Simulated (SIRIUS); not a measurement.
# Ge2Mo in SIRIUS: the effect of functional

The system is Ge2Mo.

```xyz
3
Lattice="2.9201 0.0000 0.0000 0.0000 2.9201 0.0000 0.0000 0.0000 6.7667" Properties=species:S:1:pos:R:3 pbc="T T T"
Ge    0.0000    0.0000    1.2917
Ge    0.0000    0.0000    5.4749
Mo    0.0000    0.0000    3.3833
```

The cell was built by a generator and needn't be a form met in nature.

Alike in all runs:

| Item | Value |
| --- | --- |
| Program | SIRIUS 7.12.0 |
| Task | single point |
| Potentials or basis | PseudoDojo 0.4.1 PBE standard (scalar relativistic) |
| Cutoff | 1102 eV |
| Density cutoff | 4408 eV |
| k mesh | 5 × 5 × 2 |
| Occupations | fermi-dirac, width 0.05 eV |
| Spin | no spin polarisation |

```tsv
functional	pressure (GPa)	largest force (eV/Å)
LDA	16.1	6.94
PBEsol	19.0	7.26
RPBE	25.8	7.67
revPBE	25.1	7.62
BLYP	29.5	7.48
PW91	23.5	7.46
AM05	?	?
xPBE	24.8	7.62
HCTH407	22.8	7.04
KT2	17.7	7.18
```

What does the run with functional AM05 give?

Pressure 18.4 GPa; largest force 7.22 eV/Å.

Caveats: all runs use coarse meshes; the potentials were made for another functional, which shifts forces and pressure; the pressure on the cell as given is tens of GPa (some runs).

Runs at the PBE level aren't shown here.

Run times: 10 timed runs behind this (inputs of 3 atoms) needed 46 to 53 s of wall time each (median 50 s), on one thread of Intel Xeon Platinum 8259CL (Skylake/Cascade Lake). Of these: PBEsol single point, 46 s; HCTH407 single point, 53 s. The times give a sense of scale, and aren't a controlled comparison. The hosts were shared with other jobs, which can slow a run.
